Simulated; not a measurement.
Level: PBE, no spin polarisation; 420 eV; 7×7×3 Γ-centred mesh; fermi-dirac occupations (width 0.1 eV); the program, fixed geometry.

Computed maps in the lattice plane spanned by a (left to right, 3.85 Å, 12 points from zero) and b (bottom to top, 3.85 Å, 12 points from zero), 90° apart, at height 0.847 along c. The fields are smooth PAW ones with compensation charges, not the true ones near nuclei.

Valence density. Digits on a logarithmic scale: 0 up to 0.03 e/Å³, each further digit a factor of 1.6, 9 from 1.3 e/Å³ up:
```
334689998643
443568986534
665456665456
986545554568
998655555689
999655555699
998655555689
986545554568
665456665456
443568986534
334689998643
334699999643
```

Question: The cell is LuBi₂ClO₄. Which atoms lie within 0.2 Å of this plane, and where (fractions of a and b)?

Answer: O at (0.50, 0.00), O at (0.00, 0.50). The whole cell:
```
CELL_PARAMETERS angstrom
3.84795 0.00000 0.00000
0.00000 3.84795 0.00000
0.00000 0.00000 8.90424
ATOMIC_POSITIONS crystal
Cl 0.00000 0.00000 0.50000
Bi 0.50000 0.50000 0.71940
Bi 0.50000 0.50000 0.28060
O 0.50000 0.00000 0.84700
O 0.00000 0.50000 0.84700
O 0.50000 0.00000 0.15300
O 0.00000 0.50000 0.15300
Lu 0.00000 0.00000 0.00000
```

Origin: a known structure type with other elements, at an estimated volume, so it need not be a known compound.

Timing: the run behind this (8 atoms in its input) took 59 s of wall time on one thread (processor not recorded). The program was a development build.
